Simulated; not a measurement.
## Be3Te4 polymorphs, one row open

The calculation used DFT PBE, scalar-relativistic, plane waves, PAW. All cells share a 420 eV cutoff and Γ-centred k meshes spaced about 0.3 Å⁻¹ or finer (0.25 for metals, 2π included). No spin polarisation.

Temperature and zero-point effects are left out. Rows are sorted by volume; energies count from the lowest form computed. Coordination counts Te atoms around Be (those within 1.25 times the shortest such distance or 1.15 times the sum of covalent radii). The table shows 5 of 6 forms computed.

| row | form | source | atoms | coordination | V (Å³/atom) | gap on mesh (eV) | ΔE (meV/atom) |
| --- | --- | --- | --- | --- | --- | --- | --- |
| 1 | Pmn2_1 | invented | 14 | Be 4 | 24.4 | 0 | 17 |
| 2 | P-43m | invented | 7 | Be 4 | 24.7 | 0 | 18 |
| 3 | I-42m | invented | 7 | Be 4 | 24.7 | 0 | 13 |
| 4 | P-4m2 | invented | 7 | Be 4 | 25.2 | 0 | 0 |
| 5 | P6_3/m | invented | 14 | Be 4 | 27.7 | 0 | ? |

The cell of row 5:

Space group P6_3/m (No. 176). a = 10.667 Å, b = 10.667 Å, c = 3.932 Å, α = 90.00°, β = 90.00°, γ = 120.00°
```json
{"atom": "Be", "site": "6h", "symmetry": "m..", "x": "0.4028", "y": "0.1791", "z": "0.7500"}
{"atom": "Te", "site": "2c", "symmetry": "-6..", "x": "0.6667", "y": "0.3333", "z": "0.7500"}
{"atom": "Te", "site": "6h", "symmetry": "m..", "x": "0.9662", "y": "0.3194", "z": "0.2500"}
```

Question: How far above the lowest form does the open row lie?

Answer: 79 meV/atom, which puts it above row 2, the highest in the table. Counting Te atoms around Be, row 5 and the lowest form (row 4) both have Be 4.

An observed structure of this formula, if there is one, may be missing.

No dispersion correction is applied, so the spacing and binding between layers, chains or molecules are poorly described (P-4m2), and this can change margins and order among such cells. These runs have no spin–orbit coupling, which can matter for Te. Cells relaxed within their symmetry can be saddle points. Some types were kept out of the candidates beforehand, so the set may lack a known form.

The P6_3/m form, at 79 meV/atom, stands clearly apart from the other four, although Be is fourfold coordinated in all of them. The difference must therefore lie in how the tetrahedra are linked and in the surroundings of Te. The P6_3/m cell has the β-Si3N4 arrangement, in which the Te on 2c sits in a trigonal plane of Be. That suits nitrogen, but heavy chalcogens prefer pyramidal bonding with a stereochemically active lone pair. This is one possible source of the penalty. Volume alone does not set the order, since the lowest form, P-4m2, is less dense than three forms above it.

The zero gaps fit the electron count: divalent Be supplies too few electrons to fill the p shells of four separate telluride ions, which probably leaves holes at the top of the Te p band. Te–Te bonding could remove them, and the P6_3/m cell has no such bonds. The energies do not test stability against BeTe and elemental Te.

Time and hardware: 12 of the runs behind this (PBE cell relaxation; inputs of 7 to 14 atoms) needed 9.7 s to 14 min of wall time each (median 1.8 min), on one thread of AMD EPYC 7R43 (Zen 3). Launch command: `dft run input.yaml --threads 1 --pin off --max-ram 2560MiB --backend cpu --events-out ev --progress --plain --runs-dir out`. The hosts were shared, so the times are rough. The program was a development build.
